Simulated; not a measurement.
CaCl₂ in the 3R-MoS2 structure, relaxed with r2SCAN+rVV10 in a plane-wave code. The symmetry is R3m (No. 160, trigonal); conventional cell a = 3.884 Å, c = 18.645 Å, 27.06 Å³ an atom. Around Ca lie 6 Cl at 2.76 Å; around Cl lie 3 Ca at 2.76 Å.

The axes x, y and z are those of this cell:
```
Ca Cl
1.0
     1.94189    1.12115    6.21490
    -1.94189    1.12115    6.21490
     0.00000   -2.24230    6.21490
Ca Cl
1 2
Direct
  0.00005 0.00005 0.00005
  0.41975 0.41975 0.41975
  0.24687 0.24687 0.24687
```

Unstrained: With PBE the valence top lies at Γ and the conduction bottom at F, 4.315 eV higher; the smallest vertical gap, at Γ–L (0.90 of the way from Γ), is 4.677 eV. The r2SCAN gap is indirect, 4.766 eV (Γ to F), below the direct gap of 5.124 eV at L. With HSE06 the valence top lies at Γ and the conduction bottom at F, 5.725 eV higher; the smallest vertical gap, at Γ, is 6.064 eV. Meshes: PBE 8×8×8, r2SCAN 8×8×8, HSE06 6×6×6. Strains are changes of length per length. After each strain the atoms were relaxed again with r2SCAN+rVV10 within the symmetry that the strain leaves, so tilts or polar shifts that break it weren't tested; points keep the names that they have in the unstrained zone. Values at 0 K without nuclear motion; spin polarisation is off, and the phase may be a hypothetical one.

Task: Apply uniaxial +3.44 % along z, other directions held. How far does the gap move, against the unstrained cell?

Result: PBE: the gap goes from 4.315 to 4.427 eV (+0.112 eV). r2SCAN: the gap goes from 4.766 to 4.884 eV (+0.118 eV).

Wall times with 3 atoms in the input: PBE single point (2 runs), 7.9 to 9.6 s each on 2 to 4 threads; r2SCAN single point (2 runs), 13 to 19 s each on 2 to 4 threads; HSE06 single point, 8.6 min on 2 threads. The processor wasn't recorded. Each time covers all that its run computed. The program was a development build.
